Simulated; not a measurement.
# ThAs (zincblende): response to moved atoms and strain

How does ThAs (zincblende) push back when it is distorted? Each run changes the relaxed cell in one way. This structure was made by substitution into a known type, so it needn't be the compound's stable form.

Method: DFT LDA, scalar-relativistic, plane waves, PAW.

1 further run of the same task is left out (set aside as unsound or not needed).

## Step 1: The starting structure

It takes space group F-43m (No. 216, cubic). Conventional cell: a = 6.510 Å, b = 6.510 Å, c = 6.510 Å, α = 90.00°, β = 90.00°, γ = 90.00°. Th (site symmetry -43m) has 4 As at 2.82 Å as nearest neighbours. As (site symmetry -43m) has 4 Th at 2.82 Å as nearest neighbours.

As a file:

```
CELL_PARAMETERS angstrom
0.00000 3.25516 3.25516
3.25516 0.00000 3.25516
3.25516 3.25516 0.00000
ATOMIC_POSITIONS crystal
Th 0.00000 0.00000 0.00000
As 0.25000 0.25000 0.25000
```

This cell comes from an earlier session at LDA: 34.492 Å³/atom at 0.00 GPa, on a 8×8×8 mesh.

The changes: atom 2 (As) moved 0.12 Å along x; strain e5 = +0.02, atoms carried along.

## Step 2: Atom 2 (As) moved 0.12 Å along x

The input, input.yaml:

```yaml
crystal:
  lattice:
    - [0.0, 3.2551574228, 3.2551574228]
    - [3.2551574228, 0.0, 3.2551574228]
    - [3.2551574228, 3.2551574228, 0.0]
  atoms:
    - { symbol: Th, position: [0.0, 0.0, 0.0] }
    - { symbol: As, position: [0.2315677117, 0.2684322883, 0.2684322883] }
basis:
  ecutwfc: 420
  ecutrho_ratio: 4
kpoints:
  mp_grid: { grid: [8, 8, 8] }
hamiltonian:
  xc: lda
scf:
  occupations: { method: gaussian, width: 0.05 }
output:
  forces: true
  stress: true
  eigenvalues: true
  write_density: true
  write_potential: true
  elf: true
  volumetric_format: npy
```

Command:

```sh
$ dft run input.yaml --threads 4 --pin off --max-ram 4096MiB --backend cpu --events-out ev --progress --plain --runs-dir out
```

Output:

```text
Warning: RAYON_NUM_THREADS=4 ignored (pool sized by the plan → 4); use --threads N
Engine: dft, aarch64-unknown-linux-gnu
Pseudopotentials: kind: paw
Pseudopotential: Th, paw, valence charge 12, recommended cutoff 420 eV (normal), Th.paw
Pseudopotential: As, paw, valence charge 15, recommended cutoff 420 eV (normal), As.paw
Functional definition: SPW92
  exchange = slater_x
  correlation = pw_c
Crystal: 2 atoms, lattice volume = 68.984 Å³
Basis set: ecut = 420 eV, 1363 PW (Γ)
Bands: 18, of which v1, the nominal top of the filled ones, is band 14 counted from 1 (13 counted from 0)
Symmetry: 4 space group operations
Space group: Imm2 (ITA 44), of the structure as read, at distance tolerance 4.1e-5 Å
k-points: 95 of 512 (time reversal used)
Non-local potential: Th, projectors of the file, l = 0: 3, l = 1: 2, l = 2: 2, l = 3: 3
Non-local potential: As, projectors of the file, l = 0: 2, l = 1: 2, l = 2: 3, l = 3: 1
PAW form: soft (Blöchl's): semilocal exchange-correlation on the pseudo side does not see the compensation charge
PAW frozen core: Th, regenerated for the run's functional, and the local potential with it (the file was generated under x = pbe(κ = 0.804, μ = 0.2195149727645171), c = pbe(β = 0.06672455060314922))
PAW frozen core: As, regenerated for the run's functional, and the local potential with it (the file was generated under x = pbe(κ = 0.804, μ = 0.2195149727645171), c = pbe(β = 0.06672455060314922))
PAW one-centre angular grid: Th, 590 points (default); XC on 64 Gauss nodes
PAW one-centre angular grid: As, 590 points (default); XC on 64 Gauss nodes
Initial density: superposition of atomic densities (neutral atoms: chi_scale 0, normalization atom), corrected by the library's trained network
Initial wavefunctions: pseudopotential atomic-orbital guess
Functional: x = slater, c = lda
SCF iter   1: F=—  HF=-17646.922630 eV  |F-HF|=—  |Δ(HF+E_count)|=         —  Δρ=4.50e-3  dr2=1.24e-2  ethr=1.77e-3  ⟨swp⟩=4.1  Hψ=6804  notcnv=0
preconditioner: auto → Kerker (q_TF=auto, 2.333 Å⁻¹)  [metal: Δε(μ)=0.044 eV  Ē_g=5.353 eV  σ=0.050 eV  W_gap=0.45  n_scr=14 (ndim 8)  ℏωp=13.4 eV  f_vac=0.006  D(μ)=1.24/eV (n_scr^D=8)]
SCF iter   2: F=—  HF=-17646.919944 eV  |F-HF|=—  |Δ(HF+E_count)|=   2.69e-3  Δρ=2.43e-3  dr2=3.80e-3  ethr=4.61e-5  ⟨swp⟩=2.1  Hψ=2937  notcnv=0
SCF iter   3: F=—  HF=-17646.918822 eV  |F-HF|=—  |Δ(HF+E_count)|=   1.12e-3  Δρ=4.09e-4  dr2=1.84e-4  ethr=1.41e-5  ⟨swp⟩=2.0  Hψ=2375  notcnv=0
SCF iter   4: F=—  HF=-17646.918792 eV  |F-HF|=—  |Δ(HF+E_count)|=   3.02e-5  Δρ=1.51e-4  dr2=3.52e-5  ethr=6.83e-7  ⟨swp⟩=2.0  Hψ=2882  notcnv=0
SCF iter   5: F=—  HF=-17646.918766 eV  |F-HF|=—  |Δ(HF+E_count)|=   2.59e-5  Δρ=7.78e-5  dr2=8.08e-6  ethr=1.30e-7  ⟨swp⟩=2.0  Hψ=2849  notcnv=0
SCF iter   6: F=—  HF=-17646.918765 eV  |F-HF|=—  |Δ(HF+E_count)|=   1.44e-6  Δρ=3.63e-5  dr2=1.55e-6  ethr=2.99e-8  ⟨swp⟩=2.1  Hψ=2860  notcnv=0
SCF iter   7: F=-17646.918765 eV  HF=-17646.918765 eV  |F-HF|=7.20e-9  |Δ(HF+E_count)|=   1.30e-7  Δρ=6.80e-6  dr2=6.35e-8  ethr=3.70e-10  ⟨swp⟩=8.2  Hψ=11604  notcnv=0
SCF 1 converged in 7 iterations: F = -17646.918765 eV  dr2 = 6.35e-8
SCF converged after 7 iterations
Free energy (F): -17646.918765 eV
Harris-Foulkes:  -17646.918765 eV  (|F-HF|=7.20e-9)
Internal energy: -17646.917164 eV  (E = F + TS)
E sigma→0 (E₀):  -17646.917964 eV
Entropy (-TS):   -0.001601 eV (-0.800 meV/atom)
Fermi energy:    9.899656 eV
--- Per-component energies (eV) ---
  E_band       = -316.031102
  E_kinetic    = 329.425065
  E_local      = -2691.905679  (includes V_loc(G=0)·N_el)
  E_nonlocal   = -504.326283
  E_hartree    = 1315.087493
  E_xc         = -465.093366
  E_vxc        = -258.221872  (∫ρ·V_xc dr)
  E_paw        = -13443.282011  (= ΣΔE_a)
  E_vpaw       = 178.829898  (= ΣTr[D̂ρ^β])
  E_aug_tail   = 0.000009  (compensation charges beyond the density's cutoff)
  E_ewald      = -2189.138500
  E_core_change = 2.316109  (= ΣΔE_core)
  E_smearing   = -0.001601  (= −TS)
  E_closure    = 0.000000  (closes the sum)
  Σ components = -17646.918765   (vs F -17646.918765, Δ=0.00e0)
--- Forces (eV/Å), atoms counted from 1 ---
  atom   1  Th     0.89291350    -0.00000000     0.00000000
  atom   2  As    -0.89289213     0.00000000    -0.00000000
  max |Σ_I F_I| component: 2.14e-5 eV/Å
--- Stress (GPa, compression-positive) ---
        0.068580       0.000000      -0.000000
        0.000000       0.455914      -3.436769
       -0.000000      -3.436769       0.455914
  P = ⅓ Tr σ = 0.3268 GPa (3.268 kbar)
--- Band table (eV; the first three rows and the last of 95) ---
  k-point 0: bands = ["-30.5663", "-25.4382", "-25.4369", "-25.4366", "-25.4225", "-25.4217", "-8.3392", "-8.2914", "-8.2556", "-1.4325", "6.5417", "6.5629", "6.6412", "9.2083", "11.0725", "11.0895", "11.1125", "11.1948"]
  k-point 1: bands = ["-30.5651", "-25.4378", "-25.4365", "-25.4365", "-25.4225", "-25.4218", "-8.4079", "-8.3088", "-8.2634", "-1.2802", "6.3913", "6.6617", "6.7130", "9.5822", "10.8358", "10.8470", "11.0736", "11.3217"]
  k-point 2: bands = ["-30.5621", "-25.4374", "-25.4364", "-25.4350", "-25.4224", "-25.4218", "-8.5803", "-8.3334", "-8.2821", "-0.9315", "6.2864", "6.8716", "6.9095", "10.1431", "10.6364", "10.6759", "11.0160", "11.3746"]
  k-point 94: bands = ["-30.5555", "-25.4366", "-25.4365", "-25.4312", "-25.4224", "-25.4218", "-8.7445", "-8.4695", "-8.4267", "-0.2297", "6.5226", "6.8402", "8.1136", "9.5280", "10.6080", "10.9376", "11.1582", "11.3060"]
```

It took 7.9 s on 4 threads of Arm Neoverse N1, shared host; peak memory 0.47 GiB.

Result: volume 34.492 Å³/atom, pressure 0.33 GPa, a metal on this mesh.

Forces on the atoms, as numbers:

```csv
atom,x (eV/Å),y (eV/Å),z (eV/Å)
Th1,0.893,0.000,0.000
As2,-0.893,0.000,0.000
```

Axes a, b and c in the maps are those of this run's conventional cell (a, b, c = 4.603, 4.603, 6.510 Å).

Density in a lattice plane of the grid's cell (edges 4.60 and 6.51 Å, at 0.000 of the third edge), which holds Th and As.

Values in e/Å³, 12 rows by 8 columns:
```
 1.46  1.47  0.32  0.07  0.05  0.07  0.32  1.47
 0.65  0.38  0.11  0.05  0.04  0.05  0.11  0.38
 0.08  0.07  0.05  0.04  0.04  0.04  0.05  0.07
 0.03  0.03  0.04  0.04  0.04  0.04  0.04  0.03
 0.02  0.02  0.03  0.05  0.06  0.05  0.03  0.02
 0.02  0.02  0.05  0.11  0.16  0.11  0.05  0.02
 0.02  0.04  0.12  0.36  0.57  0.36  0.12  0.04
 0.04  0.07  0.26  1.59 10.55  1.59  0.26  0.07
 0.09  0.12  0.35  3.31 27.32  3.32  0.35  0.12
 0.64  0.42  0.34  0.79  2.49  0.78  0.34  0.42
 1.44  1.41  0.41  0.27  0.31  0.27  0.41  1.41
 0.56  1.52  0.52  0.12  0.10  0.12  0.52  1.52
```
Columns run along the first of these edges and rows up along the second, over one cell in 8 and 12 even steps from the bottom left corner. Atoms in the plane (fractional): Th at (0.00, 0.00), As at (0.50, 0.27).

ELF in the same plane.

Ten even steps from ' ' (0.03) to '@' (0.84):
```
..--@@@@**::..::--::..::**@@@@--
%%@@@@%%==....::--::....==%%@@@@
@@%%##==::..::--==--::..::==##%%
--::........--++++++--........::
        ..::==++**++==::..      
        ..::--==++==--::..      
        ..::::------::::..      
        ....::::--::::....      
        ..::--======--::..      
      ..::==****##****==::..    
    ..--++##%%%%%%%%%%##++--..  
    ::++##%%%%%%##%%%%%%##++::  
    --**%%####++==**####%%**--  
    --**%%##**::::::**##%%**--  
    ..++####++::::::++####++..  
--::::--**####==--==####**--::::
@@%%**--==##%%######%%##==--**%%
%%@@@@**--==##%%%%%%##==--**@@@@
..--%%%%++::==**##**==::++%%%%--
    ##@@**::::==++==::::**@@##  
```
Columns run along the first of these edges and rows up along the second, over one cell in 16 and 20 even steps from the bottom left corner. Atoms in the plane (fractional): Th at (0.00, 0.00), As at (0.50, 0.27).

Both are smooth fields of the valence electrons: close to the nuclei they are not physical.

The highest ELF values outside the cores: 0.71 beside As, off the lines to its neighbours, 1.1 Å from As; 0.52 between the atoms, 2.8 Å from Th.

## Step 3: Strain e5 = +0.02, atoms carried along

The input, input.yaml:

```yaml
crystal:
  lattice:
    - [0.0325515742, 3.2551574228, 3.2551574228]
    - [3.287708997, 0.0, 3.287708997]
    - [3.2551574228, 3.2551574228, 0.0325515742]
  atoms:
    - { symbol: Th, position: [0.0, 0.0, 0.0] }
    - { symbol: As, position: [0.25, 0.25, 0.25] }
basis:
  ecutwfc: 420
  ecutrho_ratio: 4
kpoints:
  mp_grid: { grid: [8, 8, 8] }
hamiltonian:
  xc: lda
scf:
  occupations: { method: gaussian, width: 0.05 }
output:
  forces: true
  stress: true
  eigenvalues: true
```

Command:

```sh
$ dft run input.yaml --threads 4 --pin off --max-ram 4096MiB --backend cpu --events-out ev --progress --plain --runs-dir out
```

Output:

```text
Warning: RAYON_NUM_THREADS=4 ignored (pool sized by the plan → 4); use --threads N
[... 7 set-up lines as earlier in the session ...]
Crystal: 2 atoms, lattice volume = 68.977 Å³
Basis set: ecut = 420 eV, 1363 PW (Γ)
Bands: 18, of which v1, the nominal top of the filled ones, is band 14 counted from 1 (13 counted from 0)
[... 2 set-up lines as earlier in the session ...]
k-points: 95 of 512 (time reversal used)
[... 10 set-up lines as earlier in the session ...]
SCF iter   1: F=—  HF=-17646.970902 eV  |F-HF|=—  |Δ(HF+E_count)|=         —  Δρ=4.39e-3  dr2=1.12e-2  ethr=1.77e-3  ⟨swp⟩=4.1  Hψ=6794  notcnv=0
preconditioner: auto → none  [insulator: Δε(μ)=0.060 eV  Ē_g=5.349 eV  σ=0.050 eV  W_gap=0.55  n_scr=14 (ndim 8)  ℏωp=13.4 eV  f_vac=0.006  D(μ)=1.36/eV (n_scr^D=8)  ε∞_Penn≈7.3]
SCF iter   2: F=—  HF=-17646.967896 eV  |F-HF|=—  |Δ(HF+E_count)|=   3.01e-3  Δρ=1.85e-3  dr2=1.76e-3  ethr=4.16e-5  ⟨swp⟩=2.0  Hψ=3271  notcnv=0  defer=2
SCF iter   3: F=—  HF=-17646.967534 eV  |F-HF|=—  |Δ(HF+E_count)|=   3.61e-4  Δρ=9.11e-4  dr2=5.32e-4  ethr=6.53e-6  ⟨swp⟩=2.2  Hψ=3397  notcnv=0  defer=2
SCF iter   4: F=—  HF=-17646.967426 eV  |F-HF|=—  |Δ(HF+E_count)|=   1.08e-4  Δρ=1.79e-4  dr2=1.00e-5  ethr=1.97e-6  ⟨swp⟩=2.0  Hψ=2120  notcnv=0  defer=2
SCF iter   5: F=—  HF=-17646.967431 eV  |F-HF|=—  |Δ(HF+E_count)|=   4.95e-6  Δρ=2.62e-5  dr2=4.98e-7  ethr=3.72e-8  ⟨swp⟩=2.9  Hψ=2972  notcnv=0  defer=2
SCF iter   6: F=-17646.967431 eV  HF=-17646.967431 eV  |F-HF|=8.62e-10  |Δ(HF+E_count)|=   6.19e-8  Δρ=8.53e-6  dr2=3.30e-8  ethr=3.70e-10  ⟨swp⟩=6.7  Hψ=7981  notcnv=0
SCF 1 converged in 6 iterations: F = -17646.967431 eV  dr2 = 3.30e-8
SCF converged after 6 iterations
Free energy (F): -17646.967431 eV
Harris-Foulkes:  -17646.967431 eV  (|F-HF|=8.62e-10)
Internal energy: -17646.965667 eV  (E = F + TS)
E sigma→0 (E₀):  -17646.966549 eV
Entropy (-TS):   -0.001765 eV (-0.882 meV/atom)
Fermi energy:    9.874728 eV
--- Per-component energies (eV) ---
  E_band       = -315.976839
  E_kinetic    = 329.267649
  E_local      = -2689.813717  (includes V_loc(G=0)·N_el)
  E_nonlocal   = -504.381355
  E_hartree    = 1314.156309
  E_xc         = -465.060308
  E_vxc        = -258.179080  (∫ρ·V_xc dr)
  E_paw        = -13443.273016  (= ΣΔE_a)
  E_vpaw       = 178.812663  (= ΣTr[D̂ρ^β])
  E_aug_tail   = 0.000009  (compensation charges beyond the density's cutoff)
  E_ewald      = -2190.177346
  E_core_change = 2.316109  (= ΣΔE_core)
  E_smearing   = -0.001765  (= −TS)
  E_closure    = 0.000000  (closes the sum)
  Σ components = -17646.967431   (vs F -17646.967431, Δ=0.00e0)
--- Forces (eV/Å), atoms counted from 1 ---
  atom   1  Th    -0.00000000     0.24223469    -0.00000000
  atom   2  As     0.00000000    -0.24220501     0.00000000
  max |Σ_I F_I| component: 2.97e-5 eV/Å
--- Stress (GPa, compression-positive) ---
        0.032214       0.000000      -1.004229
        0.000000       0.036452      -0.000000
       -1.004229      -0.000000       0.032214
  P = ⅓ Tr σ = 0.0336 GPa (0.336 kbar)
--- Band table (eV; the first three rows and the last of 95) ---
  k-point 0: bands = ["-30.5714", "-25.4326", "-25.4319", "-25.4313", "-25.4168", "-25.4168", "-8.2950", "-8.2948", "-8.2928", "-1.4282", "6.5421", "6.5741", "6.6099", "9.2130", "11.0716", "11.0899", "11.1118", "11.2127"]
  k-point 1: bands = ["-30.5702", "-25.4322", "-25.4315", "-25.4312", "-25.4168", "-25.4168", "-8.3692", "-8.3035", "-8.3009", "-1.2886", "6.4368", "6.6236", "6.6702", "9.6056", "10.8231", "10.8526", "11.0728", "11.3368"]
  k-point 2: bands = ["-30.5672", "-25.4319", "-25.4311", "-25.4299", "-25.4168", "-25.4168", "-8.5383", "-8.3246", "-8.3202", "-0.9723", "6.3368", "6.8091", "6.8606", "10.1825", "10.6356", "10.6747", "11.0301", "11.3825"]
  k-point 94: bands = ["-30.5608", "-25.4318", "-25.4305", "-25.4261", "-25.4170", "-25.4166", "-8.7681", "-8.4300", "-8.4247", "-0.2757", "5.6299", "8.1584", "8.1619", "9.6342", "10.6185", "10.9854", "11.1591", "11.1698"]
```

Wall time 5 s (4 threads of Arm Neoverse N1, shared host); peak memory 0.46 GiB.

In short: volume 34.488 Å³/atom, pressure 0.03 GPa, metallic.

Forces on the atoms, as numbers:

```csv
atom,x (eV/Å),y (eV/Å),z (eV/Å)
Th1,0.000,0.242,0.000
As2,0.000,-0.242,0.000
```

## Step 4: Results

| change | change of free energy (meV/atom) | largest force (eV/Å) | largest change of stress (GPa) |
| --- | --- | --- | --- |
| atom 2 (As) moved 0.12 Å along x | 26.50 | 0.893 | 3.44 |
| strain e5 = +0.02, atoms carried along | 2.16 | 0.242 | 1.00 |

Moving atom 2 by 0.12 Å meets a restoring force of 0.893 eV/Å along the move, a force constant of about 7.4 eV/Å². The strain e5 = +0.02 changes that stress component by -1.00 GPa (compression positive), a ratio of 50 GPa; that is a secant over a finite strain with the atoms carried along, not the elastic constant. No change lowers the energy by more than 0.5 meV/atom; other distortions weren't tried. Spin–orbit coupling is left out, though the cell holds Th; in elements this heavy it can shift levels and gaps by tenths of an eV.
